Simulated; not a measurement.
## CdF₂, relaxation

Run with:

```bash
dft run input.yaml --threads 1 --pin off --max-ram 2560MiB --backend cpu --events-out ev --progress --plain --runs-dir out
```

Input:

```yaml
crystal:
  lattice:
    - [5.04405, 0.0, 0.0]
    - [0.0, 5.04405, 0.0]
    - [0.0, 0.0, 3.359769]
  atoms:
    - { symbol: Cd, position: [0.0, 0.0, 0.0] }
    - { symbol: Cd, position: [0.5, 0.5, 0.5] }
    - { symbol: F, position: [0.3024, 0.3024, 0.0] }
    - { symbol: F, position: [0.1976, 0.8024, 0.5] }
    - { symbol: F, position: [0.6976, 0.6976, 0.0] }
    - { symbol: F, position: [0.8024, 0.1976, 0.5] }
  symmetry: { tolerance: 0.0003 }
kpoints:
  mp_grid: { grid: [4, 4, 5], shift: [0, 0, 0] }
magnetization:
  spin_polarized: false
scf:
  occupations: { method: fermi_dirac, width: 0.1 }
  algorithm: direct_min
hamiltonian:
  pseudopotentials: { kind: paw }
  xc: pbe
basis:
  ecutwfc: 420
output:
  forces: true
  stress: true
  eigenvalues: true
relax:
  max_steps: 40
  cell: {}
```

Origin of the cell: a known structure type with other elements, at an estimated volume, so it need not be a known compound.

Output (shortened):

```
Pseudopotentials: kind: paw
Pseudopotential: Cd, paw, valence charge 20, recommended cutoff 420 eV (normal), Cd.paw
Pseudopotential: F, paw, valence charge 7, recommended cutoff 420 eV (normal), F.paw
Functional definition: PBE
  exchange = pbe_x(kappa = kappa, mu = beta*pi^2/3)
  correlation = pbe_c(beta = beta)
Crystal: 6 atoms, lattice volume = 85.481 Å³
Basis set: ecut = 420 eV, 1679 PW (Γ), exchange–correlation on 72×72×48 points (8 copies of the dense FFT grid, shifted against one another)
Bands: 41, of which v1, the nominal top of the filled ones, is band 34 counted from 1 (33 counted from 0)
Symmetry: 16 space group operations
Space group: P42/mnm (ITA 136), of the structure as read, at distance tolerance 1.3e-3 Å
k-points: 18 of 80
[… 4 lines left out …]
Initial density: superposition of atomic densities (neutral atoms: chi_scale 0, normalization atom), corrected by the library's trained network
Functional: x = pbe(κ = 0.804, μ = 0.219515), c = pbe(β = 0.066725)
SCF iter   1: F=—  HF=-19743.953064 eV  Δρ=1.07e-3  dr2=4.27e-4
SCF iter   2: F=—  HF=-19743.954173 eV  Δρ=6.73e-4  dr2=2.40e-4  defer=2
SCF iter   3: F=—  HF=-19743.954079 eV  Δρ=1.95e-4  dr2=1.58e-5
SCF iter   4: F=—  HF=-19743.954074 eV  Δρ=2.56e-5  dr2=3.42e-7
SCF iter   5: F=-19743.954074 eV  HF=-19743.954074 eV  Δρ=1.96e-6  dr2=1.33e-9
relax step   1: F+E_penalty+E_count = -19743.954074 eV  Δ(F+E_penalty+E_count) = +0.000e0 eV  max|allowed force component| = 7.097e-3 eV/Å  Δτ_max = 0.0000 Å  P = +12.297 GPa  Ω = 85.481 Å³ […]
relax step   2: F+E_penalty+E_count = -19744.266654 eV  Δ(F+E_penalty+E_count) = -3.126e-1 eV  max|allowed force component| = 2.858e-2 eV/Å  Δτ_max = 0.0207 Å  P = +0.851 GPa  Ω = 93.863 Å³ […]
relax step   3: F+E_penalty+E_count = -19744.266849 eV  Δ(F+E_penalty+E_count) = -1.948e-4 eV  max|allowed force component| = 1.785e-2 eV/Å  Δτ_max = 0.0041 Å  P = +0.096 GPa  Ω = 94.567 Å³ […]
relax step   4: F+E_penalty+E_count = -19744.266790 eV  Δ(F+E_penalty+E_count) = +5.858e-5 eV  max|allowed force component| = 4.577e-4 eV/Å  Δτ_max = 0.0037 Å  P = +0.028 GPa  Ω = 94.673 Å³ […]
relax step   5: F+E_penalty+E_count = -19744.266673 eV  Δ(F+E_penalty+E_count) = +1.174e-4 eV  max|allowed force component| = 4.542e-4 eV/Å  Δτ_max = 0.0002 Å  P = +0.006 GPa  Ω = 94.718 Å³ […]
relax step   6: F+E_penalty+E_count = -19744.330656 eV  Δ(F+E_penalty+E_count) = -6.398e-2 eV  max|allowed force component| = 1.347e-3 eV/Å  Δτ_max = 0.0000 Å  P = +1.179 GPa  Ω = 94.718 Å³  stress off target by 1.44e0 GPa […]
relax step   7: F+E_penalty+E_count = -19744.331772 eV  Δ(F+E_penalty+E_count) = -1.116e-3 eV  max|allowed force component| = 1.535e-4 eV/Å  Δτ_max = 0.0021 Å  P = +0.291 GPa  Ω = 95.733 Å³ […]
relax step   8: F+E_penalty+E_count = -19744.330825 eV  Δ(F+E_penalty+E_count) = +9.470e-4 eV  max|allowed force component| = 6.606e-4 eV/Å  Δτ_max = 0.0008 Å  P = +0.004 GPa  Ω = 96.068 Å³ […]
relax step   9: F+E_penalty+E_count = -19744.335784 eV  Δ(F+E_penalty+E_count) = -4.959e-3 eV  max|allowed force component| = 5.605e-4 eV/Å  Δτ_max = 0.0000 Å  P = +0.026 GPa  Ω = 96.068 Å³  stress off target by 2.82e-2 GPa […]
SCF 9 converged in 5 iterations: F = -19744.335784 eV  dr2 = 5.96e-12
basis re-selected at this cell: Δ(F+E_penalty+E_count) = -4.959e-3 eV, ΔP = +0.022 GPa vs the last step (what re-selecting the basis moved, of the pressure what is left beyond the Pulay corre […]
SCF converged after 5 iterations
Stability not checked: this state was not tested for a lower state beside it, because a direct minimisation reached the state, and no test of it is asked (direct_minimisation; see scf.lower_state_search)
Free energy (F): -19744.335784 eV
Harris-Foulkes:  -19744.335784 eV  (|F-HF|=1.09e-11)
Internal energy: -19744.335784 eV  (E = F + TS)
E sigma→0 (E₀):  -19744.335784 eV
Entropy (-TS):   -0.000000 eV (-0.000 meV/atom)
Fermi energy:    5.357771 eV
--- Per-component energies (eV) ---
  E_band       = -1148.948498
  E_kinetic    = 1833.078940
  E_local      = -9765.893387  (includes V_loc(G=0)·N_el)
  E_nonlocal   = 367.845200
  E_hartree    = 4309.223715
  E_xc         = -669.123051
  E_vxc        = -847.439704  (∫ρ·V_xc dr)
  E_paw        = -8975.106413  (= ΣΔE_a)
  E_vpaw       = -1354.995408  (= ΣTr[D̂ρ^β])
  E_aug_tail   = 0.008294  (compensation charges beyond the density's cutoff)
  E_ewald      = -6844.369084
  E_smearing   = -0.000000  (= −TS)
  Σ components = -19744.335784   (vs F -19744.335784, Δ=0.00e0)
--- Forces (eV/Å), atoms counted from 1 ---
  atom   1  Cd    -0.000000     0.000000     0.000000
  atom   2  Cd    -0.000000     0.000000     0.000000
  atom   3  F      0.000560     0.000560    -0.000000
  atom   4  F     -0.000560     0.000560    -0.000000
  atom   5  F     -0.000560    -0.000560     0.000000
  atom   6  F      0.000560    -0.000560     0.000000
  max |Σ_I F_I| component: 4.34e-19 eV/Å
--- Stress (GPa, compression-positive) ---
        0.024567      -0.000000       0.000000
       -0.000000       0.024567       0.000000
        0.000000       0.000000       0.028158
  P = ⅓ Tr σ = 0.0258 GPa (0.258 kbar)
--- Relaxed structure (7 steps of the walk, 7 accepted, 2 SCFs on fresh bases) ---
  F+E_penalty+E_count = -19744.335784 eV   max|allowed force component| = 5.605e-4 eV/Å   (the final SCF, on the basis selected at the relaxed cell)
  cell:  # Å, volume = 96.0677 Å³
    - [5.200750, 0.0, 0.0]
    - [0.0, 5.200750, 0.0]
    - [0.0, 0.0, 3.551777]
  atoms:
    - { symbol: Cd, position: [0.0, 0.0, 0.0] }
    - { symbol: Cd, position: [0.5, 0.5, 0.5] }
    - { symbol: F, position: [0.306767, 0.306767, 0.0] }
    - { symbol: F, position: [0.193233, 0.806767, 0.5] }
    - { symbol: F, position: [0.693233, 0.693233, 0.0] }
    - { symbol: F, position: [0.806767, 0.193233, 0.5] }
```

Caveats: the relaxation held the start's symmetry, so the end may be a saddle point.

It ran for 2.9 min on 1 thread of AMD EPYC 7R43 64-Core Processor (Zen 3), with other jobs on the host, peak memory 0.54 GiB, from the program's own first density.
